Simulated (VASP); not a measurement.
VASP 6.6.1 run: RbCl

INCAR

```
ENCUT = 520
LWAVE = .FALSE.
LCHARG = .FALSE.
LREAL = .FALSE.
ISYM = -1
NSW = 0
GGA = PS
NBANDS = 15
PREC = Accurate
SIGMA = 0.01
EDIFF = 1E-7
ISMEAR = 0
LASPH = .TRUE.
NELM = 96
IBRION = -1
ISIF = 2
```

KPOINTS

```
KPOINTS created by Atomic Simulation Environment
0
Gamma
4 4 4
0 0 0
```

POSCAR

```
Rb Cl
 1.0000000000000000
     0.0000000000000000    3.3058128383003114    3.3058128383003114
     3.3058128383003114    0.0000000000000000    3.3058128383003114
     3.3058128383003114    3.3058128383003114    0.0000000000000000
 Rb  Cl
   1   1
Cartesian
 -0.0000000000000000 -0.0000000000000000  0.0000000000000000
  3.3058128383003109  3.3058128383003109  3.3058128383003109
```

The recommended PBE PAW datasets give the neutral cell 16 valence electrons.

Command

```
mpirun -np 1 vasp_std
```

Problem. Predict the outcome of this run.

Solution. It converged. Results: gap between bands v and c on the k mesh 4.80 eV; least direct gap on the k mesh 4.80 eV; pressure -0.5 GPa. Band v is the last that the valence electrons fill when counted band by band, and c is the next.

OSZICAR

```
N       E                     dE             d eps       ncg     rms          rms(c)
DAV:   1     0.816266511944E+02    0.81627E+02   -0.68074E+03  1920   0.923E+02
DAV:   2    -0.147151137785E+01   -0.83098E+02   -0.76297E+02  2738   0.167E+02
DAV:   3    -0.704420672398E+01   -0.55727E+01   -0.55469E+01  2572   0.446E+01
DAV:   4    -0.720369132522E+01   -0.15948E+00   -0.15945E+00  2975   0.714E+00
DAV:   5    -0.720492793561E+01   -0.12366E-02   -0.12366E-02  2714   0.584E-01    0.292E+00
DAV:   6    -0.689753905288E+01    0.30739E+00   -0.43211E-01  2508   0.323E+00    0.218E+00
DAV:   7    -0.687779600549E+01    0.19743E-01   -0.97528E-02  2676   0.168E+00    0.129E+00
DAV:   8    -0.688993872393E+01   -0.12143E-01   -0.15409E-02  2575   0.768E-01    0.167E-01
DAV:   9    -0.689099053356E+01   -0.10518E-02   -0.14238E-03  2613   0.192E-01    0.880E-02
DAV:  10    -0.689158822965E+01   -0.59770E-03   -0.54749E-04  2032   0.136E-01    0.146E-02
DAV:  11    -0.689161166873E+01   -0.23439E-04   -0.32131E-05  2438   0.341E-02    0.134E-02
DAV:  12    -0.689161897691E+01   -0.73082E-05   -0.22200E-05  2053   0.243E-02    0.441E-03
DAV:  13    -0.689161890991E+01    0.67004E-07   -0.40068E-07  2767   0.416E-03
   1 F= -.68916189E+01 E0= -.68916189E+01  d E =-.110287E-15
```

On sound settings PBEsol gives a gap of 4.80 eV on its mesh and a pressure of -0.5 GPa for the intended cell.

Timing: the VASP run behind this (2 atoms in its input) needed 59 s of wall time on one MPI rank of Intel Xeon Platinum 8488C. The host was shared with other jobs, which can slow a run.
